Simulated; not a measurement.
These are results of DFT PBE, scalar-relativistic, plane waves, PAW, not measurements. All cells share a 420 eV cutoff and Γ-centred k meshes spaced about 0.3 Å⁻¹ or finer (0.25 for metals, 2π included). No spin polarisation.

Temperature and zero-point effects are left out.

Two forms of SrAl2O5 were relaxed alike.

A.

```
Sr Al O
1.0
     1.91382   -5.38554    0.00000
     1.91382    5.38554    0.00000
     0.00000    0.00000   10.52609
Sr Al O
2 4 10
Direct
  0.12785 0.87215 0.25000
  0.87215 0.12785 0.75000
  0.81189 0.18811 0.08136
  0.81189 0.18811 0.41864
  0.18811 0.81189 0.91864
  0.18811 0.81189 0.58136
  0.98232 0.01768 0.06814
  0.27847 0.72153 0.06653
  0.98232 0.01768 0.43186
  0.27847 0.72153 0.43347
  0.76834 0.23166 0.25000
  0.01768 0.98232 0.93186
  0.72153 0.27847 0.93347
  0.01768 0.98232 0.56814
  0.72153 0.27847 0.56653
  0.23166 0.76834 0.75000
```

B.

```
Sr Al O
1.0
     3.51335    0.00000    0.00000
     0.00000   10.65754    0.00000
     0.00000    0.00000    5.90267
Sr Al O
2 4 10
Direct
  0.00000 0.50000 0.94193
  0.50000 0.00000 0.05807
  0.50000 0.64601 0.51156
  0.50000 0.35399 0.51156
  0.00000 0.14601 0.48844
  0.00000 0.85399 0.48844
  0.50000 0.57105 0.22396
  0.50000 0.42895 0.22396
  0.50000 0.50000 0.66469
  0.00000 0.69124 0.60987
  0.00000 0.30876 0.60987
  0.00000 0.07105 0.77604
  0.00000 0.92895 0.77604
  0.00000 0.00000 0.33531
  0.50000 0.19124 0.39013
  0.50000 0.80876 0.39013
```

Problem. Which form is favoured at zero pressure, and by what margin per atom?

Solution. B is lower, by 117 meV/atom. A has space group Cmcm (No. 63), 13.6 Å³/atom and a gap of 2.76 eV on its mesh; B has space group Pmmn (No. 59), 13.8 Å³/atom and a gap of 3.57 eV. Counting O atoms around Al and Sr (those within 1.25 times the shortest such distance or 1.15 times the sum of covalent radii, 1.27 where that leaves under three; a plus sign parts nearer from farther groups), A has Sr 6, Al 5 and B has Sr 6+2, Al 5. A and B both hold O–O pairs. Both come from trial cells of a structure search.

Kohn–Sham gaps at this level usually fall short of measured ones. With atoms moved at random, B came back. A had no clear such test and can be a saddle point.

Wall times, where recorded: PBE cell relaxation (2 runs, 16 atoms), 45 to 73 s each on one thread; PBE phonon run, 5 min on 3 threads. They ran on Intel Xeon 6975P-C (Granite Rapids). Launch command of the longest: `dft run input.yaml --threads 3 --pin off --max-ram 7680MiB --backend cpu --events-out ev --progress --plain --runs-dir out`. This isn't a like-for-like benchmark. The hosts were shared, and the program was a development build.
